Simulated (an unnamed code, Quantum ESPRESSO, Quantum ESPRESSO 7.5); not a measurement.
# Complex bands of AgCl, rock salt type, lattice constant set to 5.315 Å

How good a tunnel barrier is AgCl, rock salt type, lattice constant set to 5.315 Å?

Method: plane-wave DFT, LDA, GBRV ultrasoft pseudopotentials (cross-check by the unnamed code with PAW datasets), in Quantum ESPRESSO 7.5.

## Step 1: The structure

The structure is cubic, space group Fm-3m (No. 225). The conventional cell has a = 5.315 Å, b = 5.315 Å, c = 5.315 Å, α = 90.00°, β = 90.00°, γ = 90.00°. Nearest to Ag lie 6 Cl at 2.66 Å. Nearest to Cl lie 6 Ag at 2.66 Å. Farther neighbours and most contacts between anions are not listed.

## Step 2: SCF with pw.x

pwcond needs a cell whose third axis lies along the current and stands perpendicular to the other two.

scf.in reads:

```
&control
  prefix = 'scf'
  outdir = './out'
  pseudo_dir = './pseudo'
  calculation = 'scf'
  tprnfor = .true.
/
&system
  ibrav = 0
  nat = 4
  ntyp = 2
  ecutwfc = 40
  ecutrho = 200
  occupations = 'fixed'
  nbnd = 30
/
&electrons
  conv_thr = 1e-09
  mixing_beta = 0.6
  electron_maxstep = 120
/
ATOMIC_SPECIES
  Ag  107.8682  ag_lda_v1.4.uspp.F.UPF
  Cl  35.4500  cl_lda_v1.4.uspp.F.UPF
CELL_PARAMETERS angstrom
  3.75827254200650 0.00000000000000 0.00000000000000
  0.00000000000000 3.75827254200650 0.00000000000000
  0.00000000000000 0.00000000000000 5.31500000000000
ATOMIC_POSITIONS crystal
  Ag  0.000000000000 0.000000000000 0.000000000000
  Cl  0.500000000000 0.500000000000 0.000000000000
  Ag  0.500000000000 0.500000000000 0.500000000000
  Cl  0.000000000000 0.000000000000 0.500000000000
K_POINTS automatic
  6 6 6 0 0 0
```

The run is started by

```
$ OMP_NUM_THREADS=1 mpirun -n 2 pw.x -nk 2 -in scf.in > scf.out
```

What it wrote:

```text
Program PWSCF v.7.5 starts
[citation notice left out]

     Parallel version (MPI & OpenMP), running on       2 processor cores
     Number of MPI processes:                 2
     Threads/MPI process:                     1

     MPI processes distributed on     1 nodes
[...]
Current dimensions of program PWSCF are:
     Max number of different atomic species (ntypx) = 10
     Max number of k-points (npk) =  40000
     Max angular momentum in pseudopotentials (lmaxx) =  4
     Found identity + ( -0.5000 -0.5000 -0.5000) symmetry
     This is a supercell, fractional translations are disabled
     Message from routine setup:
     using ibrav=0 with symmetry is DISCOURAGED, use correct ibrav instead

     K-points division:     npool     =       2
     Subspace diagonalization in iterative solution of the eigenvalue problem:
     a serial algorithm will be used

     G-vector sticks info
     --------------------
     sticks:   dense  smooth     PW     G-vecs:    dense   smooth      PW
     Sum         793     641    193                24189    17273    2983

     Using Slab Decomposition

     bravais-lattice index     =            0
     lattice parameter (alat)  =       7.1021  a.u.
     unit-cell volume          =     506.6131 (a.u.)^3
     number of atoms/cell      =            4
     number of atomic types    =            2
     number of electrons       =        52.00
     number of Kohn-Sham states=           30
     kinetic-energy cutoff     =      40.0000  Ry
     charge density cutoff     =     200.0000  Ry
     scf convergence threshold =      1.0E-09
     mixing beta               =       0.6000
     number of iterations used =            8  plain     mixing
     Exchange-correlation=  SLA  PZ   NOGX NOGC
                           (   1   1   0   0   0   0   0)

     celldm(1)=   7.102106  celldm(2)=   0.000000  celldm(3)=   0.000000
     celldm(4)=   0.000000  celldm(5)=   0.000000  celldm(6)=   0.000000

     crystal axes: (cart. coord. in units of alat)
               a(1) = (   1.000000   0.000000   0.000000 )
               a(2) = (   0.000000   1.000000   0.000000 )
               a(3) = (   0.000000   0.000000   1.414214 )

     reciprocal axes: (cart. coord. in units 2 pi/alat)
               b(1) = (  1.000000  0.000000  0.000000 )
               b(2) = (  0.000000  1.000000  0.000000 )
               b(3) = (  0.000000  0.000000  0.707107 )

     PseudoPot. # 1 for Ag read from file:
     ./pseudo/ag_lda_v1.4.uspp.F.UPF
     Pseudo is Ultrasoft + core correction, Zval = 19.0
     Generated by new atomic code, or converted to UPF format
     Using radial grid of  887 points,  6 beta functions with:
                l(1) =   0
                l(2) =   0
                l(3) =   1
                l(4) =   1
                l(5) =   2
                l(6) =   2
     Q(r) pseudized with  6 coefficients,  rinner =    1.300   1.300   1.300
                                                       1.300   1.300

     PseudoPot. # 2 for Cl read from file:
     ./pseudo/cl_lda_v1.4.uspp.F.UPF
     Pseudo is Ultrasoft + core correction, Zval =  7.0
     Generated by new atomic code, or converted to UPF format
     Using radial grid of  909 points,  6 beta functions with:
                l(1) =   0
                l(2) =   0
                l(3) =   1
                l(4) =   1
                l(5) =   2
                l(6) =   2
     Q(r) pseudized with  8 coefficients,  rinner =    1.300   1.300   1.300
                                                       1.300   1.300

     atomic species   valence    mass     pseudopotential
     Ag               19.00   107.86820     Ag( 1.00)
     Cl                7.00    35.45000     Cl( 1.00)

     16 Sym. Ops., with inversion, found

   Cartesian axes

     site n.     atom                  positions (alat units)
         1        Ag     tau(   1) = (   0.0000000   0.0000000   0.0000000  )
         2        Cl     tau(   2) = (   0.5000000   0.5000000   0.0000000  )
         3        Ag     tau(   3) = (   0.5000000   0.5000000   0.7071068  )
         4        Cl     tau(   4) = (   0.0000000   0.0000000   0.7071068  )

     number of k points=    40
                       cart. coord. in units 2pi/alat
        k(    1) = (   0.0000000   0.0000000   0.0000000), wk =   0.0092593
        k(    2) = (   0.0000000   0.0000000   0.1178511), wk =   0.0185185
        k(    3) = (   0.0000000   0.0000000   0.2357023), wk =   0.0185185
        k(    4) = (   0.0000000   0.0000000  -0.3535534), wk =   0.0092593
        k(    5) = (   0.0000000   0.1666667   0.0000000), wk =   0.0370370
        k(    6) = (   0.0000000   0.1666667   0.1178511), wk =   0.0740741
        k(    7) = (   0.0000000   0.1666667   0.2357023), wk =   0.0740741
        k(    8) = (   0.0000000   0.1666667  -0.3535534), wk =   0.0370370
        k(    9) = (   0.0000000   0.3333333   0.0000000), wk =   0.0370370
        k(   10) = (   0.0000000   0.3333333   0.1178511), wk =   0.0740741
[...]
k(   40) = (  -0.5000000  -0.5000000  -0.3535534), wk =   0.0092593

     Dense  grid:    24189 G-vectors     FFT dimensions: (  32,  32,  45)

     Smooth grid:    17273 G-vectors     FFT dimensions: (  30,  30,  45)

     Estimated max dynamical RAM per process >      74.61 MB

     Estimated total dynamical RAM >     143.32 MB

     Initial potential from superposition of free atoms

     starting charge      50.9999, renormalised to      52.0000

     negative rho (up, down):  3.130E-02 0.000E+00
     Starting wfcs are   34 randomized atomic wfcs

     total cpu time spent up to now is        1.2 secs

     per-process dynamical memory:    53.8 Mb

     Self-consistent Calculation

     iteration #  1     ecut=    40.00 Ry     beta= 0.60
     Davidson diagonalization with overlap
     ethr =  1.00E-02,  avg # of iterations =  3.5

     negative rho (up, down):  3.114E-02 0.000E+00

     total cpu time spent up to now is        3.3 secs

     total energy              =    -657.42953487 Ry
     estimated scf accuracy    <       1.34832823 Ry

     iteration #  2     ecut=    40.00 Ry     beta= 0.60
[...]
negative rho (up, down):  3.007E-02 0.000E+00

[...]
total energy              =    -657.94884055 Ry
     estimated scf accuracy    <       0.87390888 Ry

     iteration #  3     ecut=    40.00 Ry     beta= 0.60
[...]
negative rho (up, down):  2.980E-02 0.000E+00

[...]
total energy              =    -658.09085789 Ry
     estimated scf accuracy    <       0.00980523 Ry

     iteration #  4     ecut=    40.00 Ry     beta= 0.60
[...]
negative rho (up, down):  2.963E-02 0.000E+00

[...]
total energy              =    -658.09434945 Ry
     estimated scf accuracy    <       0.00012896 Ry

     iteration #  5     ecut=    40.00 Ry     beta= 0.60
[...]
negative rho (up, down):  2.955E-02 0.000E+00

[...]
total energy              =    -658.09439990 Ry
     estimated scf accuracy    <       0.00002766 Ry

     iteration #  6     ecut=    40.00 Ry     beta= 0.60
[...]
negative rho (up, down):  2.954E-02 0.000E+00

[...]
total energy              =    -658.09440844 Ry
     estimated scf accuracy    <       0.00000649 Ry

     iteration #  7     ecut=    40.00 Ry     beta= 0.60
[...]
negative rho (up, down):  2.954E-02 0.000E+00

[...]
total energy              =    -658.09440999 Ry
     estimated scf accuracy    <       0.00000003 Ry

     iteration #  8     ecut=    40.00 Ry     beta= 0.60
[...]
negative rho (up, down):  2.954E-02 0.000E+00

[...]
total energy              =    -658.09440999 Ry
     estimated scf accuracy    <       0.00000006 Ry

     iteration #  9     ecut=    40.00 Ry     beta= 0.60
[...]
negative rho (up, down):  2.954E-02 0.000E+00

[...]
total energy              =    -658.09441000 Ry
     estimated scf accuracy    <          5.0E-09 Ry

     iteration # 10     ecut=    40.00 Ry     beta= 0.60
[...]
negative rho (up, down):  2.954E-02 0.000E+00

[...]
End of self-consistent calculation

          k = 0.0000 0.0000 0.0000 (  2173 PWs)   bands (ev):

   -79.9442 -79.9440 -43.5444 -43.5405 -43.5405 -43.5378 -43.5377 -43.5377
    -5.8617  -5.1974   4.7567   6.3571   6.3571   6.5512   7.0236   7.0236
     7.0237   7.0713   7.0714   7.2947   7.2949   7.2949   7.3322   7.7067
     7.7067   7.8987  10.7750  11.9844  17.7517  18.9819

          k = 0.0000 0.0000 0.1179 (  2164 PWs)   bands (ev):

   -79.9442 -79.9440 -43.5434 -43.5401 -43.5401 -43.5386 -43.5380 -43.5380
    -5.8091  -5.2307   4.6169   6.1448   6.3290   6.3290   6.5820   6.7741
     6.7741   6.9911   7.0885   7.3144   7.5551   7.5551   7.7776   7.7776
     7.9430   8.1084  11.3395  12.2749  17.8292  18.5873

          k = 0.0000 0.0000 0.2357 (  2144 PWs)   bands (ev):

   -79.9442 -79.9440 -43.5420 -43.5397 -43.5397 -43.5395 -43.5381 -43.5381
    -5.6696  -5.3320   4.4699   5.2239   6.2977   6.2977   6.5044   6.5044
     6.6664   6.9028   7.1356   7.2659   7.8338   7.8338   7.9087   7.9087
     8.3083   8.3962  12.6399  13.1062  17.6272  18.7671

          k = 0.0000 0.0000-0.3536 (  2124 PWs)   bands (ev):

   -79.9441 -79.9441 -43.5409 -43.5408 -43.5387 -43.5387 -43.5387 -43.5387
    -5.4913  -5.4913   4.6410   4.6410   6.3434   6.3434   6.3434   6.3434
     6.7838   6.7838   7.2006   7.2006   7.9566   7.9566   7.9566   7.9566
     8.4558   8.4558  13.6405  13.6405  17.2177  17.2177

          k = 0.0000 0.1667 0.0000 (  2170 PWs)   bands (ev):

   -79.9442 -79.9440 -43.5437 -43.5411 -43.5403 -43.5385 -43.5382 -43.5379
    -5.7584  -5.1706   4.8344   5.4276   5.7867   6.0017   6.1158   6.5561
     7.0126   7.0769   7.1508   7.6675   7.6691   7.6696   7.7757   8.0371
     8.1680   8.4635  11.7496  12.7112  17.5179  18.5702

          k = 0.0000 0.1667 0.1179 (  2166 PWs)   bands (ev):

   -79.9442 -79.9440 -43.5433 -43.5406 -43.5400 -43.5395 -43.5382 -43.5381
    -5.7096  -5.1975   4.6330   5.4755   5.7732   5.8069   6.0403   6.0405
     7.0122   7.1498   7.1499   7.4804   7.6365   7.7972   8.2434   8.3559
     8.4928   8.4929  12.0695  12.9481  17.3905  18.2796

[...]
highest occupied, lowest unoccupied level (ev):    10.1461   10.7750

!    total energy              =    -658.09441000 Ry
     estimated scf accuracy    <          7.5E-12 Ry

     The total energy is the sum of the following terms:
     one-electron contribution =    -341.49752309 Ry
     hartree contribution      =     191.67268483 Ry
     xc contribution           =     -76.23348658 Ry
     ewald contribution        =    -432.03608516 Ry

     convergence has been achieved in  10 iterations

     negative rho (up, down):  2.954E-02 0.000E+00

     Forces acting on atoms (cartesian axes, Ry/au):

     atom    1 type  1   force =     0.00000000    0.00000000    0.00000000
     atom    2 type  2   force =     0.00000000    0.00000000    0.00000000
     atom    3 type  1   force =     0.00000000    0.00000000    0.00000000
     atom    4 type  2   force =     0.00000000    0.00000000    0.00000000

     Total force =     0.000000     Total SCF correction =     0.000000

[...]
=------------------------------------------------------------------------------=
   JOB DONE.
=------------------------------------------------------------------------------=
```

It took 25 s on 2 MPI ranks of Arm Neoverse V2, shared host; peak memory 0.23 GiB.

This step gave:

```
free energy                          : -8953.8306 eV
valence top, on the run's zero       : 10.15 eV
conduction bottom, on the run's zero : 10.77 eV
gap by band count                    : 0.6288 eV
```

The program's own clock; routines nest. Time by routine:

```csv
routine,wall time (s),calls
PWSCF,24.2,1
electrons,22.73,1
c_bands,19.36,10
cegterg,18.06,200
h_psi,12.88,799
fftw,10.9,39816
vloc_psi,10.41,799
sum_band,2.9,10
calbec,1.78,1079
add_vuspsi,1.22,799
s_psi,1.21,799
h_psi:calbec,1.2,799
init_run,1.05,1
wfcinit,0.71,1
```

The run needed 10 iterations to bring the estimated error under 1e-09 Ry.

[end of part 1 of 4]

[Logs are printed without paths, hosts, clocks, repeated set-up lines and the standing remarks that a program may print on its own settings, such as how far it seeks lower states.]

[Hosts, paths, dates, database ids (printed as entryN), source tags and the programs' standing remarks are cut or masked in the printed files.]

[Maps of the electrostatic potential energy from the unnamed code leave out the sawtooth potential of an applied field or a dipole correction, so their vacuum need not be flat; planar profiles and work functions include it.]
